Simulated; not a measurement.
**Bands of GaSb**

```
Ga Sb
1.0
     0.00000    3.10806    3.10806
     3.10806    0.00000    3.10806
     3.10806    3.10806    0.00000
Ga Sb
1 1
Direct
  0.00000 0.00000 0.00000
  0.25000 0.25000 0.25000
```

Atom numbers follow the list: Ga1, Sb2.

The cell was built from the zincblende type and relaxed in the same program, and has space group F-43m; it needn't be a known or the stable phase.

No spin–orbit coupling, which matters for the heavy atoms here.

Computed with DFT, r2SCAN, all-electron LAPW, scalar-relativistic.

Sampling and basis: a Γ-centred 9×9×9 k mesh, Fermi–Dirac smearing of 0.08 eV, basis error target 1 meV/atom, no spin polarisation.

Points in fractions of the reciprocal vectors of this cell: Γ (0, 0, 0), X (-0.5, -0.5, 0), U (-0.375, -0.375, 0.25), K (-0.375, 0, 0.375), L (0, 0, 0.5), W (-0.5, -0.25, 0.25). The path joins them by straight lines in the order Γ–X–U–K–Γ–L–W–X; legs that retrace an earlier one aren't tabulated. Energies are in eV from the top of the valence band.

**Question.** Metal or insulator at this level of theory?

**Answer.** An insulator or semiconductor: gap 0.12 eV, direct at Γ (so small a gap may close at points that the mesh and path miss).

**Question.** Tabulate bands 18 to 25, counted from the lowest band of the run, along the path.

**Answer.** 
```csv
k (1/Å),point,band 18,band 19,band 20,band 21,band 22,band 23,band 24,band 25
0.00,Γ,-15.32,-11.59,0.00,0.00,0.00,0.12,3.01,3.01
0.20,,-15.32,-11.45,-1.63,-0.46,-0.46,1.57,2.74,3.65
0.40,,-15.32,-11.05,-3.28,-1.25,-1.25,1.73,3.01,4.98
0.61,,-15.32,-10.41,-4.82,-1.93,-1.93,1.32,2.66,6.52
0.81,,-15.32,-9.65,-6.15,-2.37,-2.37,1.15,1.94,8.07
1.01,X,-15.32,-9.18,-6.80,-2.52,-2.52,1.18,1.58,8.98
1.08,,-15.32,-9.18,-6.80,-2.61,-2.51,1.25,1.67,8.79
1.15,,-15.32,-9.17,-6.78,-2.83,-2.46,1.37,2.02,8.36
1.23,,-15.32,-9.18,-6.75,-3.09,-2.38,1.47,2.61,7.86
1.30,,-15.32,-9.20,-6.70,-3.33,-2.28,1.57,3.33,7.36
1.37,U,-15.32,-9.25,-6.63,-3.50,-2.14,1.69,4.14,6.90
1.49,,-15.32,-9.28,-6.57,-3.51,-2.24,2.09,4.57,5.96
1.62,,-15.32,-9.31,-6.52,-3.43,-2.48,2.97,4.42,5.28
1.74,,-15.32,-9.31,-6.52,-3.43,-2.48,2.97,4.42,5.28
1.86,,-15.32,-9.28,-6.57,-3.51,-2.24,2.09,4.57,5.96
1.99,K,-15.32,-9.25,-6.63,-3.50,-2.14,1.69,4.14,6.90
2.20,,-15.32,-9.65,-6.14,-3.50,-1.62,2.06,5.43,5.67
2.42,,-15.32,-10.34,-5.14,-2.81,-0.99,2.20,4.50,4.69
2.63,,-15.32,-10.99,-3.68,-1.72,-0.43,1.90,3.66,3.80
2.84,,-15.32,-11.44,-1.87,-0.56,-0.10,1.35,3.17,3.22
3.06,Γ,-15.32,-11.59,0.00,0.00,0.00,0.12,3.01,3.01
3.23,,-15.32,-11.49,-1.56,-0.16,-0.16,1.07,3.24,3.24
3.41,,-15.32,-11.19,-3.23,-0.51,-0.51,1.10,3.70,3.70
3.58,,-15.32,-10.73,-4.72,-0.84,-0.84,0.86,3.99,3.99
3.76,,-15.32,-10.24,-5.86,-1.06,-1.06,0.66,4.04,4.04
3.93,L,-15.32,-9.99,-6.33,-1.13,-1.13,0.59,4.03,4.03
4.08,,-15.32,-9.93,-6.32,-1.76,-1.25,1.23,3.89,4.30
4.22,,-15.32,-9.76,-6.31,-2.65,-1.60,2.11,3.74,5.13
4.36,,-15.32,-9.51,-6.38,-3.25,-2.11,2.81,3.85,5.83
4.51,,-15.32,-9.26,-6.57,-3.40,-2.65,3.42,4.23,5.16
4.65,W,-15.32,-9.14,-6.68,-3.25,-3.03,3.85,4.61,4.71
4.75,,-15.32,-9.14,-6.69,-3.19,-2.99,3.32,3.70,5.70
4.85,,-15.32,-9.15,-6.72,-3.03,-2.87,2.53,2.86,6.73
4.95,,-15.32,-9.17,-6.76,-2.81,-2.72,1.84,2.19,7.76
5.05,,-15.32,-9.18,-6.79,-2.61,-2.58,1.36,1.74,8.63
5.15,X,-15.32,-9.18,-6.80,-2.52,-2.52,1.18,1.58,8.98
```

Time and hardware: the run behind this (2 atoms in its input) needed 30 s of wall time on one thread (processor not recorded). The program was a development build.
